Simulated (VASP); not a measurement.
# Ti2C (P-4m2) in VASP: relaxation of cell and atoms with PBE

Aim: the relaxation of cell and atoms of Ti2C with PBE.

Everything below comes from runs of VASP 6.6.1. Logs are shortened: lines on timing, memory, paths and dates and some standing lists are left out, and cuts for length are marked.

## 1. The crystal as given

Symmetry: P-4m2, No. 115, tetragonal system. Conventional cell: a = 3.374 Å, b = 3.374 Å, c = 3.412 Å, α = 90.00°, β = 90.00°, γ = 90.00°. Ti (site symmetry 2mm) is surrounded by 2 C at 1.90 Å. C (site symmetry -4m2) is surrounded by 4 Ti at 1.90 Å.

The cell was built by a generator and needn't be a form met in nature.

## 2. Relaxation of cell and atoms, PBE

INCAR

```
PREC = Normal
ENCUT = 520
EDIFF = 1E-4
ISMEAR = 0
SIGMA = 0.15
LREAL = False
LASPH = True
NELM = 60
ALGO = Fast
ISIF = 3
LWAVE = False
LCHARG = False
GGA = PE
IBRION = 2
NSW = 24
EDIFFG = -0.08
```

KPOINTS

```
regular mesh
0
Gamma
  6 6 6
```

POSCAR

```
Ti2C
1.0
    3.3744914600      0.0000000000      0.0000000000
    0.0000000000      3.3744914600      0.0000000000
    0.0000000000      0.0000000000      3.4121905300
Ti C
2 1
Direct
    0.5000000000      0.0000000000      0.7413226400
    0.0000000000      0.5000000000      0.2586773600
    0.0000000000      0.0000000000      0.0000000000
```

Potentials or basis: VASP PAW PBE potentials, release 64 (Ti_sv, C).

Launch:

```
> cat potpaw_PBE.64/Ti_sv/POTCAR potpaw_PBE.64/C/POTCAR > POTCAR
> mpirun -np 1 vasp_std > vasp.out
```

OUTCAR:

```text
PREC = Normal
   ENCUT = 520
   EDIFF = 1E-4
   ISMEAR = 0
   LREAL = False
   LASPH = True
   NELM = 60
   ISIF = 3
   GGA = PE
   IBRION = 2
   NSW = 24
   EDIFFG = -0.08

 ion  position               nearest neighbor table
   1  0.500  0.000  0.741-   3 1.90   3 1.90   2 2.90   2 2.90   2 2.90   2 2.90
   2  0.000  0.500  0.259-   3 1.90   3 1.90   1 2.90   1 2.90   1 2.90   1 2.90
   3  0.000  0.000  0.000-   1 1.90   2 1.90   2 1.90   1 1.90

  LATTYP: Found a simple tetragonal cell.
 ALAT       =     3.3744914600
 C/A-ratio  =     1.0111717782

  Lattice vectors:

 A1 = (   3.3744914600,   0.0000000000,   0.0000000000)
 A2 = (   0.0000000000,   3.3744914600,   0.0000000000)
 A3 = (   0.0000000000,   0.0000000000,   3.4121905300)

Analysis of symmetry for initial positions (statically):
=====================================================================
 Subroutine PRICEL returns:
 Original cell was already a primitive cell.

 Routine SETGRP: Setting up the symmetry group for a
 simple tetragonal supercell.

 Subroutine GETGRP returns: Found  8 space group operations
 (whereof  8 operations were pure point group operations)
 out of a pool of 16 trial point group operations.

The static configuration has the point symmetry D_2d.

Analysis of symmetry for dynamics (positions and initial velocities):
=====================================================================
 Subroutine PRICEL returns:
 Original cell was already a primitive cell.

 Routine SETGRP: Setting up the symmetry group for a
 simple tetragonal supercell.

 Subroutine GETGRP returns: Found  8 space group operations
 (whereof  8 operations were pure point group operations)
 out of a pool of 16 trial point group operations.

The dynamic configuration has the point symmetry D_2d.

 Subroutine INISYM returns: Found  8 space group operations
 (whereof  8 operations are pure point group operations),
 and found     1 'primitive' translations

----------------------------------------------------------------------------------------

                                     Primitive cell

  volume of cell :      38.8553

  direct lattice vectors                    reciprocal lattice vectors
     3.374491460  0.000000000  0.000000000     0.296340949  0.000000000  0.000000000
     0.000000000  3.374491460  0.000000000     0.000000000  0.296340949  0.000000000
     0.000000000  0.000000000  3.412190530     0.000000000  0.000000000  0.293066870

  length of vectors
     3.374491460  3.374491460  3.412190530     0.296340949  0.296340949  0.293066870

  position of ions in fractional coordinates (direct lattice)
     0.500000000  0.000000000  0.741322640
     0.000000000  0.500000000  0.258677360
     0.000000000  0.000000000  0.000000000

  ion indices of the primitive-cell ions
   primitive index   ion index
                 1           1
                 2           2
                 3           3

----------------------------------------------------------------------------------------

 KPOINTS: regular mesh

Automatic generation of k-mesh.
 Grid dimensions read from file:
 generate k-points for:    6    6    6

 Generating k-lattice:

  Cartesian coordinates                     Fractional coordinates (reciprocal lattice)
     0.049390158  0.000000000  0.000000000     0.166666667  0.000000000  0.000000000
     0.000000000  0.049390158  0.000000000     0.000000000  0.166666667  0.000000000
     0.000000000  0.000000000  0.048844478     0.000000000  0.000000000  0.166666667

  Length of vectors
     0.049390158  0.049390158  0.048844478

  Shift w.r.t. Gamma in fractional coordinates (k-lattice)
[... 35 lines left out ...]
   number of dos      NEDOS =    301   number of ions     NIONS =      3
   total plane-waves  NPLWV =   8000
   dimension x,y,z NGX =    20 NGY =   20 NGZ =   20
   dimension x,y,z NGXF=    40 NGYF=   40 NGZF=   40
   ions per type =               2   1
   NGX,Y,Z   is equivalent  to a cutoff of   9.85,  9.85,  9.74 a.u.
   NGXF,Y,Z  is equivalent  to a cutoff of  19.71, 19.71, 19.49 a.u.
 SYSTEM =  unknown system
   PREC   = normal    normal or accurate (medium, high low for compatibility)
   ISTART =      0    job   : 0-new  1-cont  2-samecut
   ICHARG =      2    charge: 1-file 2-atom 10-const
   ISPIN  =      1    spin polarized calculation?
   LNONCOLLINEAR =      F non collinear calculations
   LSORBIT =      F    spin-orbit coupling
   LASPH  =      T    aspherical Exc in radial PAW
   ENCUT  =  520.0 eV  38.22 Ry    6.18 a.u.   6.27  6.27  6.34*2*pi/ulx,y,z
   NELM   =     60;   NELMIN=  2; NELMDL= -5     # of ELM steps
   EDIFF  = 0.1E-03   stopping-criterion for ELM
   LREAL  =      F    real-space projection
   EDIFFG = -.8E-01   stopping-criterion for IOM
   NSW    =     24    number of steps for IOM
   IBRION =      2    ionic relax: 0-MD 1-quasi-New 2-CG
   NFREE  =      1    steps in history (QN), initial steepest desc. (CG)
   ISIF   =      3    stress and relaxation
   ISYM   =      2    0-nonsym 1-usesym 2-fastsym
   POTIM  = 0.5000    time-step for ionic-motion
   TEBEG  =    0.0;   TEEND  =   0.0 temperature during run
   PSTRESS=    0.0 pullay stress
   NELECT =      28.0000    total number of electrons
   NUPDOWN=      -1.0000    fix difference up-down
   EMIN   =  10.00;   EMAX   =-10.00  energy-range for DOS
   EFERMI =   0.00;   METHOD = LEGACY
   ISMEAR =     0;   SIGMA  =   0.15  broadening in eV -4-tet -1-fermi 0-gaus
   EFERMI_NEDOS =   21; number of points for ismear=-14 and -15
   IALGO  =     68    algorithm
   IMIX   =      4    mixing-type and parameters
     AMIX     =   0.40;   BMIX     =  1.00
     AMIX_MAG =   1.60;   BMIX_MAG =  1.00
  volume/ion in A,a.u.               =      12.95        87.40
  Fermi-wavevector in a.u.,A,eV,Ry     =   1.467723  2.773595 29.309830  2.154212
  Thomas-Fermi vector in A             =   2.583307
   LORBIT       =      0    0 simple, 1 ext, 2 COOP (PROOUT), +10 PAW based schemes
   GGA     = PE    functional components
   LHFCALC =     F    Hartree Fock is set to
   AEXX    =    0.0000 exact exchange contribution
   IVDW    =     0    specifies the selected vdW correction
   LEPSILON=     F    determine dielectric tensor
   LRPA    =     F    only Hartree local field effects (RPA)
 conjugate gradient relaxation of ions
 non-spin polarized calculation
 RMM-DIIS sequential band-by-band and
 Gauss-broadening in eV      SIGMA  =   0.15
  energy-cutoff  :      520.00
  volume of cell :       38.86
 maximum number of plane-waves:      1064
   NGX = 13   NGY = 13   NGZ = 13

--------------------------------------- Ionic step        1  -------------------------------------------

 number of electron      28.0000022 magnetization

 Free energy of the ion-electron system (eV)
  ---------------------------------------------------
  ext. energy  EPLUGINS =         0.00000000
  ---------------------------------------------------
  free energy    TOTEN  =       -24.41405510 eV

  energy without entropy =      -24.38750171  energy(sigma->0) =      -24.40077841

------------------------ aborting loop because EDIFF is reached ----------------------------------------

  FORCE on cell =-STRESS in cart. coord.  units (eV):
  Direction    XX          YY          ZZ          XY          YZ          ZX
  --------------------------------------------------------------------------------------
  -------------------------------------------------------------------------------------
  Total        7.3761398      7.3761398      1.7575677      0.0000000     -0.0000000      0.0000000
  in kB      304.1513741    304.1513741     72.4724105      0.0000000     -0.0000000      0.0000000
  external PRESSURE =     226.9250529 kB  Pullay stress =       0.0000000 kB
[... 24 lines left out ...]
--------------------------------------- Ionic step        2  -------------------------------------------

 number of electron      27.9999998 magnetization

------------------------ aborting loop EDIFF was not reached (unconverged)  ----------------------------

  FORCE on cell =-STRESS in cart. coord.  units (eV):
  Direction    XX          YY          ZZ          XY          YZ          ZX
  --------------------------------------------------------------------------------------
  -------------------------------------------------------------------------------------
  Total       -5.1388770     -5.1388770     -6.8339553      0.0000000     -0.0000000      0.0000000
  in kB     -164.6885449   -164.6885449   -219.0116913      0.0000000     -0.0000000      0.0000000
  external PRESSURE =    -182.7962604 kB  Pullay stress =       0.0000000 kB
[... 55 lines left out ...]
  FREE ENERGIE OF THE ION-ELECTRON SYSTEM (eV)
  ---------------------------------------------------
  free  energy   TOTEN  =       -24.8638619175 eV

  energy  without entropy=      -24.8281056434  energy(sigma->0) =      -24.84598378

[... ionic steps 4 to 16 ...]

--------------------------------------- Ionic step       17  -------------------------------------------

 number of electron      28.0000019 magnetization

------------------------ aborting loop because EDIFF is reached ----------------------------------------
[... 69 lines left out ...]
--------------------------------------- Ionic step       19  -------------------------------------------

 number of electron      28.0000027 magnetization

 Free energy of the ion-electron system (eV)
  ---------------------------------------------------
  ext. energy  EPLUGINS =         0.00000000
  ---------------------------------------------------
  free energy    TOTEN  =       -25.41442756 eV

  energy without entropy =      -25.39521078  energy(sigma->0) =      -25.40481917

 E-fermi :   8.6586     XC(G=0): -11.8294

 val. band max:        8.6386277861   @ k =   0.3333   0.0000   0.0000
 cond. band min:       8.7635103114   @ k =   0.1667   0.0000   0.5000
 fundamental gap:      0.1248825254
 Fermi energy:         8.6585655165

 k-point     1 :       0.0000    0.0000    0.0000
  band No.  band energies     occupation
      1     -48.2090      2.00000
      2     -48.0864      2.00000
      3     -24.6130      2.00000
      4     -24.6130      2.00000
      5     -24.2660      2.00000
      6     -24.2214      2.00000
[... 481 lines left out ...]
      5     -24.4134      2.00000
      6     -24.3408      2.00000
[... 10 lines left out ...]
     17      10.8638      0.00000
     18      11.1086      0.00000

 [... further k-points ...]

------------------------ aborting loop because EDIFF is reached ----------------------------------------

  FORCE on cell =-STRESS in cart. coord.  units (eV):
  Direction    XX          YY          ZZ          XY          YZ          ZX
  --------------------------------------------------------------------------------------
  -------------------------------------------------------------------------------------
  Total        0.0226777      0.0226777      0.1068515      0.0000000      0.0000000      0.0000000
  in kB        0.9174401      0.9174401      4.3227424      0.0000000      0.0000000      0.0000000
  external PRESSURE =       2.0525409 kB  Pullay stress =       0.0000000 kB
[... 18 lines left out ...]
  FREE ENERGIE OF THE ION-ELECTRON SYSTEM (eV)
  ---------------------------------------------------
  free  energy   TOTEN  =       -25.4144275570 eV

  energy  without entropy=      -25.3952107802  energy(sigma->0) =      -25.40481917

 reached required accuracy - stopping structural energy minimisation
```

Wall time 11 min (1 thread of AMD EPYC 7R43 (Zen 3), shared host); peak memory 0.11 GiB.

Results:

```
Free energy                            : -25.4144 eV
Relaxed volume                         : 13.20 Å³/atom
Relaxed cell                           : a = 3.760 Å, b = 3.760 Å, c = 2.801 Å, α = 90.00°, β = 90.00°, γ = 90.00°
Space group after relaxing (to 0.05 Å) : P-4m2 (No. 115)
Energy gained by relaxing              : 333.5 meV/atom
Ionic steps                            : 19
Pressure after relaxing                : 0.2 GPa
Band gap on the k mesh                 : none (metal or under the smearing width)
```

Forces in eV/Å, atoms in the order of the input:
```
Ti   0.000  0.000  0.002
Ti   0.000  0.000 -0.002
C    0.000  0.000  0.000
```

Stress tensor (GPa, compression positive):
```
0.09 0.00 0.00
0.00 0.09 0.00
0.00 0.00 0.43
```

The path:
```
step  energy change (eV)  largest force (eV/Å)  pressure (GPa)  volume (Å³)
   1              0.0000                1.6606           22.69        38.86
   2              0.0112                0.7287          -18.28        49.99
   3             -0.4498                0.0923           -2.69        43.76
   4             -0.5933                0.1027           -2.81        42.97
   5             -0.9419                0.1569           -0.82        40.66
   6              0.5059                0.4178           26.05        34.49
   7             -0.9795                0.2828            2.25        40.03
   8             -0.9892                0.2284            1.11        39.59
   9             -0.9891                0.2353            1.84        39.49
  10             -0.9812                0.0361           -3.96        40.60
  11             -0.9940                0.1601           -0.64        39.92
  12             -0.9940                0.1856           -0.57        39.88
  13             -0.9988                0.0565           -0.68        39.82
  14             -0.9997                0.0000           -0.85        39.78
  15             -0.9998                0.0563           -0.87        39.77
  16             -0.9998                0.0137           -0.78        39.78
  17             -0.9998                0.0338           -0.86        39.77
  18             -0.9975                0.0553            1.53        39.13
  19             -1.0004                0.0020            0.21        39.60
```

Final structure:
```cif
data_structure
_symmetry_space_group_name_H-M 'P 1'
_symmetry_Int_Tables_number 1
_cell_length_a 3.7602
_cell_length_b 3.7602
_cell_length_c 2.8009
_cell_angle_alpha 90.000
_cell_angle_beta 90.000
_cell_angle_gamma 90.000
_cell_volume 39.60
loop_
_atom_site_label
_atom_site_type_symbol
_atom_site_fract_x
_atom_site_fract_y
_atom_site_fract_z
_atom_site_occupancy
Ti1 Ti 0.50000 0.00000 0.70879 1
Ti2 Ti 0.00000 0.50000 0.29121 1
C1 C 0.00000 0.00000 0.00000 1
```

Levels at points of the mesh, in eV from the Fermi level:
```
           k point  band 10  band 11  band 12  band 13  band 14  band 15  band 16  band 17  band 18
(0.00, 0.00, 0.00)    -3.68    -3.01    -2.14    -2.14    -0.72     0.29     1.17     2.11     2.11
(0.50, 0.00, 0.00)    -5.08    -2.86    -2.15    -1.38    -0.43     0.18     1.22     1.35     1.98
(0.50, 0.50, 0.00)    -5.22    -5.22    -0.49    -0.44    -0.44     0.80     0.88     1.05     1.38
(0.00, 0.00, 0.50)    -5.92    -3.62    -3.62    -0.68     0.16     0.16     0.25     0.94     1.97
(0.50, 0.00, 0.50)    -4.79    -4.00    -3.48    -1.31    -1.13     1.35     1.51     2.54     3.26
(0.50, 0.50, 0.50)    -4.28    -3.01    -3.01    -1.57    -0.66     0.39     0.39     2.11     2.48
```

Caveat: the relaxation stopped at a loose force limit of 0.08 eV/Å, so its end isn't a converged minimum.
